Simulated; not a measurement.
Structure optimisation: calcium, bcc

These are results of an electronic-structure code, DFT, PBEsol, plane waves (420 eV) with PAW, scalar-relativistic, not measurements. The PAW files were generated under PBE, with cores re-solved for the functional.

k-point mesh 10×10×10, Fermi-Dirac smearing 0.1 eV, no spin polarisation. Cell and atoms relax.

Starting structure:

```yaml
crystal:
  lattice:
    - [-2.21776, 2.21776, 2.21776]
    - [2.21776, -2.21776, 2.21776]
    - [2.21776, 2.21776, -2.21776]
  atoms:
    - { symbol: Ca, position: [0.00000, 0.00000, 0.00000] }
```

Task: What cell does the relaxation end in?

Result: Im-3m with a = 4.327 Å; 40.50 Å³ per atom against 43.63 at the start (-7.2 %).

Task: How much energy does the relaxation gain?

Result: 11.9 meV per atom.

Path of the relaxation (the plane waves are chosen anew near the end, which can shift the energy a little):

```
step  E − E(final) (meV/atom)  V (Å³/atom)  P (GPa)  max force (eV/Å)
   0                    11.90       43.632    -1.16             0.000
   1                     4.38       42.365    -0.73             0.000
   2                     0.01       40.361     0.06             0.000
   3                    -0.01       40.496     0.00             0.000
   4                     0.00       40.496     0.00             0.000
```

The PBEsol relaxation behind this took 1.9 s on 2 threads of Intel Xeon Platinum 8488C (Sapphire Rapids). Launch command: `dft run input.yaml --threads 2 --pin off --max-ram 5120MiB --backend cpu --events-out ev --progress --plain --runs-dir out`. The host was shared with other jobs. The program was a development build.
